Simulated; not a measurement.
# Ir, diamond: geometry optimisation

Theory: DFT, r2SCAN, plane waves (500 eV) with PAW, scalar-relativistic. The PAW files were generated under PBE, with cores re-solved for the functional.

k-point mesh 10×10×10, Fermi-Dirac smearing 0.05 eV, starting moments 1.00 ×2 μB. Cell and atoms relax.

Starting structure:

```yaml
crystal:
  lattice:
    - [0.0, 2.6731374252, 2.6731374252]
    - [2.6731374252, 0.0, 2.6731374252]
    - [2.6731374252, 2.6731374252, 0.0]
  atoms:
    - { symbol: Ir, position: [0.125, 0.125, 0.125], spin: 1.0 }
    - { symbol: Ir, position: [0.875, 0.875, 0.875], spin: 1.0 }
hamiltonian:
  xc: r2scan
  pseudopotentials:
    kind: paw
    paw:
      Ir: "pseudopotentials/Ir.paw"
basis:
  ecutwfc: 500
  fft_grid_basis: typed
kpoints:
  mp_grid: { grid: [10, 10, 10], shift: [0, 0, 0] }
magnetization:
  spin_polarized: true
scf:
  occupations: { method: fermi_dirac, width: 0.05 }
relax:
  max_steps: 60
  f_tol: 0.01
  cell: {}
```

Problem. What cell does the relaxation end in?

Solution. Fd-3m with a = 5.526 Å; 21.09 Å³ per atom against 19.10 at the start (10.4 %).

Problem. How much energy does the relaxation gain?

Solution. 144.3 meV per atom.

Problem. Which magnetic state does it end in?

Solution. non-magnetic.

A run of the r2SCAN relaxation behind this (2 atoms in its input) took 30 s of wall time on 2 threads of Arm Neoverse V2, with a peak memory of 0.48 GiB. Launch command: `dft run input.yaml --threads 2 --pin off --max-ram 6144MiB --backend cpu --events-out ev --progress --plain --runs-dir out`. The host was shared, so the time is rough. The program was a development build.
